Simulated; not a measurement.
All numbers below come from DFT PBE, scalar-relativistic, plane waves, PAW. Cutoff 420 eV, Γ-centred meshes of about 0.25 Å⁻¹ or finer for metals and 0.3 Å⁻¹ for insulators (2π included), Gaussian smearing. No spin polarisation.

All energies are static (0 K, no zero-point motion).

Two forms of SiF7 were relaxed alike.

1.

```cif
data_structure
_symmetry_space_group_name_H-M 'P-6'
_symmetry_Int_Tables_number 174
_cell_length_a 5.3623
_cell_length_b 5.3623
_cell_length_c 6.8167
_cell_angle_alpha 90.000
_cell_angle_beta 90.000
_cell_angle_gamma 120.000
_cell_volume 169.75
loop_
_atom_site_label
_atom_site_type_symbol
_atom_site_symmetry_multiplicity
_atom_site_Wyckoff_symbol
_atom_site_fract_x
_atom_site_fract_y
_atom_site_fract_z
_atom_site_occupancy
Si1 Si 1 a 0.00000 0.00000 0.00000 1
F1 F 2 i 0.66667 0.33333 0.60268 1
F2 F 3 j 0.30520 0.00573 0.00000 1
F3 F 2 g 0.00000 0.00000 0.75225 1
```

2.

```cif
data_structure
_symmetry_space_group_name_H-M 'P23'
_symmetry_Int_Tables_number 195
_cell_length_a 7.8293
_cell_length_b 7.8293
_cell_length_c 7.8293
_cell_angle_alpha 90.000
_cell_angle_beta 90.000
_cell_angle_gamma 90.000
_cell_volume 479.92
loop_
_atom_site_label
_atom_site_type_symbol
_atom_site_symmetry_multiplicity
_atom_site_Wyckoff_symbol
_atom_site_fract_x
_atom_site_fract_y
_atom_site_fract_z
_atom_site_occupancy
Si1 Si 1 b 0.50000 0.50000 0.50000 1
Si2 Si 1 a 0.00000 0.00000 0.00000 1
F1 F 4 e 0.38370 0.38370 0.61630 1
F2 F 6 g 0.50000 0.09033 0.00000 1
F3 F 4 e 0.88375 0.88375 0.11625 1
```

Question: Which would you expect to be lower, and how large is the difference?

Answer: Cell 2 is lower, by 136 meV/atom. Cell 1 has space group P-6 (No. 174), 21.2 Å³/atom and no gap on its mesh; cell 2 has space group P23 (No. 195), 30.0 Å³/atom and a gap of 3.57 eV. Counting F atoms around Si (those within 1.25 times the shortest such distance or 1.15 times the sum of covalent radii, 1.27 where that leaves under three), cell 1 has Si 5 and cell 2 has Si 4. Cell 1 and cell 2 both hold F–F pairs. Both come from trial cells of a structure search.

No dispersion correction is applied, so the spacing and binding between layers, chains or molecules are poorly described (P-6, P23), and this can change margins and order among such cells. Kohn–Sham gaps at this level usually fall short of measured ones. In P-6 an odd number of electrons in the primitive cell allows no gap without spin; a larger cell or a magnetic state could open one. A magnetic state wasn't ruled out in cells without spin, among them P-6. With atoms moved at random, cell 2 ended within 5 meV/atom of its own energy, in a cell of lower symmetry. Other cells relaxed within their symmetry can be saddle points.

Wall times, where recorded: PBE cell relaxation (2 runs, 8 to 16 atoms), 44 to 75 s each; PBE single point (2 runs, 8 atoms), 62 to 63 s each. They ran on one thread of Arm Neoverse V2. Launch command: `dft run input.yaml --threads 1 --pin off --max-ram 2560MiB --backend cpu --events-out ev --progress --plain --runs-dir out`. This isn't a like-for-like benchmark. The hosts were shared, and the program was a development build.
